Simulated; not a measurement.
# Where the states of Na2Se lie

```cif
data_structure
_symmetry_space_group_name_H-M 'P 1'
_symmetry_Int_Tables_number 1
_cell_length_a 4.8426
_cell_length_b 4.8426
_cell_length_c 4.8426
_cell_angle_alpha 60.000
_cell_angle_beta 60.000
_cell_angle_gamma 60.000
_cell_volume 80.30
loop_
_atom_site_label
_atom_site_type_symbol
_atom_site_fract_x
_atom_site_fract_y
_atom_site_fract_z
_atom_site_occupancy
Se1 Se 0.00000 0.00000 0.00000 1
Na1 Na 0.25000 0.25000 0.25000 1
Na2 Na 0.75000 0.75000 0.75000 1
```

The runs use the primitive cell with vectors (0.000, 3.424, 3.424), (3.424, 0.000, 3.424), (3.424, 3.424, 0.000) Å, to which the k mesh refers.

Conventional cell: a = 6.848 Å, b = 6.848 Å, c = 6.848 Å, α = 90.00°, β = 90.00°, γ = 90.00°. Around Se (atom 1) lie 8 Na at 2.97 Å. Around Na (atom 2) lie 4 Se at 2.97 Å.

The structure comes from a relaxation in the same program, started in the fluorite type, and has space group Fm-3m. Whether it is a known phase or the ground state wasn't checked.

The calculation used DFT, PBE, all-electron LAPW, scalar-relativistic.

Numerical set-up: a Γ-centred 11×11×11 k mesh, Fermi–Dirac smearing of 0.05 eV, basis error target 0.5 meV/atom, no spin polarisation.

Question: Which of the resolved shells contributes most in the top eV of the valence band?

Answer: Se 4p, with 94 % of all states there; Na 3s follows with 4 %.

Question: Tabulate the density of states.

Answer: States per eV and cell, averaged over 0.4 eV, from -1.9 to 3.9 eV, with energies (bin centres) from the valence-band top; empty bins are left out. The partial columns, the largest 3 alone, are projections on Löwdin-orthogonalised atomic shells (those that the program's projection atoms carry: the occupied ones and, for some elements, an empty d or f shell; other empty shells have no column), summed over atoms of an element. Weights on diffuse s and p shells depend on that basis and aren't pure angular character.
```tsv
E (eV)	total	Se 4p	Na 3s	Se 4s
-1.8	0.19	0.13	0.05	0.00
-1.4	3.99	3.01	0.91	0.04
-1.0	1.72	1.41	0.26	0.02
-0.6	4.05	3.76	0.20	0.01
-0.2	5.05	4.92	0.04	0.00
2.2	0.02	0.00	0.02	0.01
2.6	0.08	0.01	0.05	0.02
3.0	0.16	0.03	0.10	0.03
3.4	0.30	0.06	0.17	0.04
3.8	1.02	0.12	0.40	0.07
```

Timing: the run behind this (3 atoms in its input) took 17 s on one thread (processor not recorded). The program was a development build.
